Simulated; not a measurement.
**Calculated with an electronic-structure code: CsBr, settings compared**

The command:

```bash
dft run input.yaml --threads 1 --pin off --max-ram 2560MiB --backend cpu --events-out ev --progress --plain --runs-dir out
```

The input file (plane waves):

```yaml
crystal:
  lattice:
    - [0.0, 3.458695, 3.458695]
    - [3.458695, 0.0, 3.458695]
    - [3.458695, 3.458695, 0.0]
  atoms:
    - { symbol: Cs, position: [0.0, 0.0, 0.0] }
    - { symbol: Br, position: [0.5, 0.5, 0.5] }
  symmetry: { tolerance: 0.0003 }
kpoints:
  mp_grid: { grid: [5, 5, 5], shift: [0, 0, 0] }
magnetization:
  spin_polarized: false
scf:
  occupations: { method: methfessel_paxton, width: 0.0441 }
hamiltonian:
  pseudopotentials: { kind: paw }
  xc: r2scan
basis:
  ecutwfc: 500
output:
  forces: true
  stress: true
  eigenvalues: true
  write_density: true
  write_potential: true
  elf: true
  volumetric_format: npy
```

Origin of the cell: a known structure type with other elements, at an estimated volume, so it need not be a known compound.

Output of this run (shortened):

```
SCF iter   1: F=—  HF=-8482.679379 eV  Δρ=2.55e-3  dr2=7.55e-3  dr2_τ=3.30e-3
SCF iter   2: F=—  HF=-8482.698598 eV  S|Δr|=    0.00e0  Δρ=9.92e-4  dr2=4.42e-4  dr2_τ=1.22e-4
SCF iter   3: F=—  HF=-8482.698755 eV  S|Δr|=    0.00e0  Δρ=3.60e-4  dr2=5.71e-5  dr2_τ=9.14e-6
SCF iter   4: F=—  HF=-8482.698803 eV  S|Δr|=    0.00e0  Δρ=7.08e-5  dr2=2.55e-6  dr2_τ=3.83e-7
SCF iter   5: F=-8482.698806 eV  HF=-8482.698806 eV  S|Δr|=    0.00e0  Δρ=5.43e-6  dr2=1.78e-8  dr2_τ=1.89e-9
SCF 1 converged in 5 iterations: F = -8482.698806 eV  dr2 = 1.78e-8
SCF converged after 5 iterations
Stability not checked: this state was not tested for a lower state beside it, because cold or Methfessel-Paxton smearing, or corrected tetrahedra, fill the levels in a way that the test cannot read (fill_not_monotonic; […]
Free energy (F): -8482.698806 eV
Harris-Foulkes:  -8482.698806 eV  (|F-HF|=4.72e-8)
Internal energy: -8482.698806 eV  (E = F + TS)
E sigma→0 (E₀):  -8482.698806 eV
Fermi energy:    4.659726 eV
--- Per-component energies (eV) ---
  E_band       = -71.143345
  E_kinetic    = 279.710536
  E_local      = -461.656795  (includes V_loc(G=0)·N_el)
  E_nonlocal   = 99.427901
  E_hartree    = 142.264722
  E_xc         = -415.607138
  E_vxc        = -255.279765  (∫ρ·V_xc dr)
  E_paw        = -7363.449550  (= ΣΔE_a)
  E_vpaw       = -30.340159  (= ΣTr[D̂ρ^β])
  E_aug_tail   = -0.000000  (compensation charges beyond the density's cutoff)
  E_vtau       = 12.465763  (kinetic-family band-sum trace: ∫τ·v_τ [+ j·A + Jᵃ·Aᵃ] dr)
  E_ewald      = -763.280165
  E_core_change = -0.108314  (= ΣΔE_core)
  E_smearing   = -0.000000  (= −TS)
  Σ components = -8482.698806   (vs F -8482.698806, Δ=0.00e0)
--- Forces (eV/Å), atoms counted from 1 ---
  atom   1  Cs    -0.000000     0.000000     0.000000
  atom   2  Br     0.000000    -0.000000     0.000000
  max |Σ_I F_I| component: 0.0 eV/Å
--- Stress (GPa, compression-positive) ---
        3.157617       0.000000      -0.000000
        0.000000       3.157617       0.000000
       -0.000000       0.000000       3.157617
  P = ⅓ Tr σ = 3.1576 GPa (31.576 kbar)
```

The same input was run again with these changes:

1. `scf.initial_density.chi_scale` default → 0.3; `scf.occupations.width` 0.0441 → 0.15; `scf.convergence.dr2_threshold` default → 1.0e-06
2. `hamiltonian.pseudopotentials` { kind: paw } → { kind: paw, source: jth }; `scf.eigensolver.kind` default → davidson; `basis.precision` default → f64
3. `scf.algorithm` default → density_mixing
4. `crystal.lattice` scaled; `scf.max_iter` default → 100

| run | end | SCF iterations | P (GPa) | max force component (eV/Å) | moment (μB) | ΔE(σ→0) (meV/atom) |
| --- | --- | --- | --- | --- | --- | --- |
| base | converged | 5 | 3.16 | 0.000 | – | 0 |
| 1 | converged | 7 | 3.16 | 0.000 | – | 0.00 |
| 2 | converged | 7 | 3.25 | 0.000 | – | – |
| 3 | converged | 5 | 3.16 | 0.000 | – | 0.00 |
| 4 | converged | 8 | -0.37 | 0.000 | – | – |

Energies are compared only where functional, datasets, charge and starting cell are the same.

Not properties of the system: run 4 (a lattice typed in bohr).

Run 1: the SCF threshold is loose for forces.
Run 2: the cutoff lies below the datasets' advice.

The base run ran for 1.8 s on 1 thread of Intel(R) Xeon(R) 6975P-C (Granite Rapids), with other jobs on the host, peak memory 0.56 GiB, from the program's own first density.
